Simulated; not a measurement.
A generator proposed this cell of CsTaB₂.

```
CELL_PARAMETERS angstrom
3.92390 0.00000 0.00000
0.00000 3.92390 0.00000
0.00000 0.00000 5.54723
ATOMIC_POSITIONS crystal
Cs 0.50000 0.50000 0.50000
Ta 0.00000 0.00000 0.00000
B 0.00000 0.00000 0.50000
B 0.50000 0.50000 0.00000
```

Computed with DFT PBE, scalar-relativistic, plane waves, PAW. Settings: cutoff 420 eV, Γ-centred mesh 4×4×4 on the computed 4-atom cell, Gaussian smearing of 0.10 eV; no spin polarisation.

Energies over the elements count from the elements' standard structures at the same level, with no fitted energy shifts.

Question: What does a single point on this coarse mesh give?

Answer: The pressure is -12.0 GPa (the mean over three directions, positive in compression), the largest force is 0.00 eV/Å (symmetry fixes the atoms), and the energy is +2.03 eV/atom against the elements. The shortest distance is 2.77 Å.

Question: How much does it gain on relaxing, and where does it end?

Answer: Relaxing gains about 0.23 eV/atom (the start's value is from the coarse mesh, so the gain is rough) in 18 ionic steps and ends at +1.80 eV/atom on the finer mesh. The symmetry stays P4/mmm (No. 123). The volume per atom shrinks by 21.3 %, from 21.4 to 16.8 Å³. The shortest distance goes from 2.77 Å (Cs–B and Ta–B) to 2.48 Å (Cs–B and Ta–B). Conventional cell: a = 3.511 Å, c = 5.450 Å. Cs is surrounded by 4 B at 2.48 Å, 2 B at 2.72 Å, 4 Cs at 3.51 Å and 8 Ta at 3.69 Å; Ta has 4 B at 2.48 Å, 2 B at 2.72 Å, 4 Ta at 3.51 Å and 8 Cs at 3.69 Å; B on its first site has 4 Cs at 2.48 Å and 2 Ta at 2.72 Å; 1 more site not described.

The last run used a 14×14×10 mesh (in the run's order of axes) for its 4-atom cell and Gaussian smearing of 0.10 eV. These runs have no spin–orbit coupling, which can matter for Ta. The relaxation can't lower the symmetry of the start. Symmetry constrained the relaxation, so the result can be a saddle point. Another cell of CsTaB2 relaxed alike, in P4/mmm, lies 1.35 eV/atom lower, so this cell isn't the stable form at this level.

Wall time of the runs with 4 atoms in the input, where recorded: PBE single point, 3.4 s; PBE cell relaxation (4 runs), 22 s to 2.5 min each. They ran on one thread of Arm Neoverse N1. Launch command: `dft run input.yaml --threads 1 --pin off --max-ram 2560MiB --backend cpu --events-out ev --progress --plain --runs-dir out`. The times give a sense of scale, and aren't a controlled comparison. The hosts were shared, and the program was a development build.
